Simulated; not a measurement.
A crystal relaxed with r2SCAN has space group I-42m (No. 121) and a = 5.035 Å, c = 10.006 Å.

| atom | site | x | y | z |
| --- | --- | --- | --- | --- |
| B | 4d | 0.0000 | 0.5000 | 0.2500 |
| Xx | 8i | 0.2260 | 0.7740 | 0.3668 |
| B | 2b | 0.5000 | 0.5000 | 0.0000 |
| Al | 2a | 0.0000 | 0.0000 | 0.0000 |

The r2SCAN gap is indirect, 1.10 eV (Γ to Γ–M (0.25 of the way from Γ)), below the direct gap of 1.16 eV at Γ. HSE06 gives an indirect gap of 1.50 eV, from Γ to Γ–M (0.22 of the way from Γ); the least direct gap is 1.55 eV at Γ. PBE gives an indirect gap of 0.87 eV, from Γ to Γ–M (0.20 of the way from Γ); the least direct gap is 0.90 eV at Γ. Meshes: r2SCAN 8×8×8, HSE06 4×4×4, PBE 8×8×8.

**Question.** Which element is Xx?
A. N
B. P
C. Sb
D. As

**Answer.** D. Xx is As: AlB3As4, ordered on the zincblende lattice (I-42m) with 8 atoms a cell. B is surrounded by 4 As at 2.14 Å; As is surrounded by 3 B at 2.09–2.14 Å and 1 Al at 2.36 Å; B is surrounded by 4 As at 2.09 Å; Al is surrounded by 4 As at 2.36 Å.

Spin-unpolarised throughout. Whether this structure exists isn't addressed.

The runs are scalar-relativistic, without spin-orbit coupling.

Where an edge lies off the special points, it is a point of the mesh or the k point where a search put PBE's edge or least direct gap, reused for the other functionals, whose own edges may lie a little apart.

The meshes of the hybrids are coarse, so their gaps aren't converged to the digits shown.

Cost: 6 timed runs behind this (inputs of 8 atoms) took 14 s to 2 min of wall time each (median 31 s), on 4 threads of Arm Neoverse V2. Of these: PBE band structure, 14 s; r2SCAN single point, 17 s; r2SCAN relaxation, 28 s; PBE relaxation, 34 s; HSE06 single point, 1.9 min. Each time covers all that its run computed. The hosts were shared, and the program was a development build.
